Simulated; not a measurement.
Input

```yaml
crystal:
  lattice:
    - [2.7597763904, 0.0, 0.0]
    - [-1.3798881952, 2.3900364628, 0.0]
    - [0.0, 0.0, 4.8864518815]
  atoms:
    - { symbol: Mo, position: [0.3333333333, 0.6666666667, 0.25] }
    - { symbol: Mo, position: [0.6666666667, 0.3333333333, 0.75] }
hamiltonian:
  xc: pbe
  pseudopotentials:
    kind: paw
    paw:
      Mo: "pseudopotentials/Mo.paw"
basis:
  ecutwfc: 420
  fft_grid_basis: typed
kpoints:
  mp_grid: { grid: [21, 21, 11], shift: [0, 0, 0] }
magnetization:
  spin_polarized: false
scf:
  occupations: { method: fermi_dirac, width: 0.1 }
```

Output

```
Engine: dft, x86_64-unknown-linux-gnu
Pseudopotentials: kind: paw
Pseudopotential: Mo, paw, valence charge 14, recommended cutoff 420 eV (normal) 
Functional definition: PBE
  parameter kappa = 0.804
  parameter beta = 0.06672455060314922
  exchange = pbe_x(kappa = kappa, mu = beta*pi^2/3)
  correlation = pbe_c(beta = beta)
Crystal: 2 atoms, lattice volume = 32.231 Å³
Basis set: ecut = 420 eV, 647 PW (Γ)
Bands: 18, of which v1, the nominal top of the filled ones, is band 14 counted from 1 (13 counted from 0)
Symmetry: 24 space group operations
Space group: P63/mmc (ITA 194), of the structure as read, at distance tolerance 3.2e-5 Å
k-points: 288 of 4851
Non-local potential: Mo, projectors of the file, l = 0: 3, l = 1: 2, l = 2: 2, l = 3: 1
PAW form: soft (Blöchl's): semilocal exchange-correlation on the pseudo side does not see the compensation charge
PAW one-centre angular grid: Mo, 590 points (default); XC on 64 Gauss nodes
Initial density: superposition of atomic densities (neutral atoms: chi_scale 0, normalization atom), corrected by the library's trained network
Initial wavefunctions: pseudopotential atomic-orbital guess
Functional: x = pbe(κ = 0.804, μ = 0.2195149727645171), c = pbe(β = 0.06672455060314922)
SCF iter   1: F=—  HF=-9911.212393 eV  |F-HF|=—  |Δ(HF+E_count)|=         —  Δρ=5.59e-3  dr2=9.28e-3  ethr=1.77e-3  ⟨swp⟩=5.1  Hψ=23171  notcnv=0
SCF iter   2: F=—  HF=-9911.210767 eV  |F-HF|=—  |Δ(HF+E_count)|=   1.63e-3  Δρ=3.40e-3  dr2=3.41e-3  ethr=3.31e-5  ⟨swp⟩=1.3  Hψ=7713  notcnv=0
SCF iter   3: F=—  HF=-9911.210148 eV  |F-HF|=—  |Δ(HF+E_count)|=   6.20e-4  Δρ=5.36e-4  dr2=6.59e-5  ethr=1.22e-5  ⟨swp⟩=2.0  Hψ=6983  notcnv=0
SCF iter   4: F=—  HF=-9911.210134 eV  |F-HF|=—  |Δ(HF+E_count)|=   1.42e-5  Δρ=1.54e-4  dr2=4.84e-6  ethr=2.35e-7  ⟨swp⟩=2.0  Hψ=8616  notcnv=0
SCF iter   5: F=—  HF=-9911.210132 eV  |F-HF|=—  |Δ(HF+E_count)|=   1.57e-6  Δρ=3.33e-5  dr2=2.07e-7  ethr=1.73e-8  ⟨swp⟩=2.0  Hψ=8726  notcnv=0
SCF iter   6: F=-9911.210132 eV  HF=-9911.210132 eV  |F-HF|=1.13e-10  |Δ(HF+E_count)|=   3.23e-8  Δρ=4.17e-6  dr2=3.76e-9  ethr=3.57e-10  ⟨swp⟩=2.0  Hψ=10410  notcnv=0
SCF 1 converged in 6 iterations: F = -9911.210132 eV  dr2 = 3.76e-9
SCF converged after 6 iterations
Free energy (F): -9911.210132 eV
Harris-Foulkes:  -9911.210132 eV  (|F-HF|=1.13e-10)
Internal energy: -9911.121824 eV  (E = F + TS)
E sigma→0 (E₀):  -9911.165978 eV
Entropy (-TS):   -0.088308 eV (-44.154 meV/atom)
Fermi energy:    20.070891 eV
--- Per-component energies (eV) ---
  E_band       = -126.217874
  E_kinetic    = 881.560479
  E_local      = -1623.147675  (includes V_loc(G=0)·N_el)
  E_nonlocal   = 286.391569
  E_hartree    = 537.231203
  E_xc         = -366.451284
  E_vxc        = -457.317432  (∫ρ·V_xc dr)
  E_paw        = -6402.712711  (= ΣΔE_a)
  E_vpaw       = -288.167731  (= ΣTr[D̂ρ^β])
  E_aug_tail   = 0.000085  (compensation charges beyond the density's cutoff)
  E_ewald      = -3223.993490
  E_smearing   = -0.088308  (= −TS)
  E_closure    = 0.000000  (closes the sum)
  Σ components = -9911.210132   (vs F -9911.210132, Δ=0.00e0)
```

The run behind this (2 atoms in its input) took 8.5 s (wall time) on one thread (processor not recorded). The program was a development build.
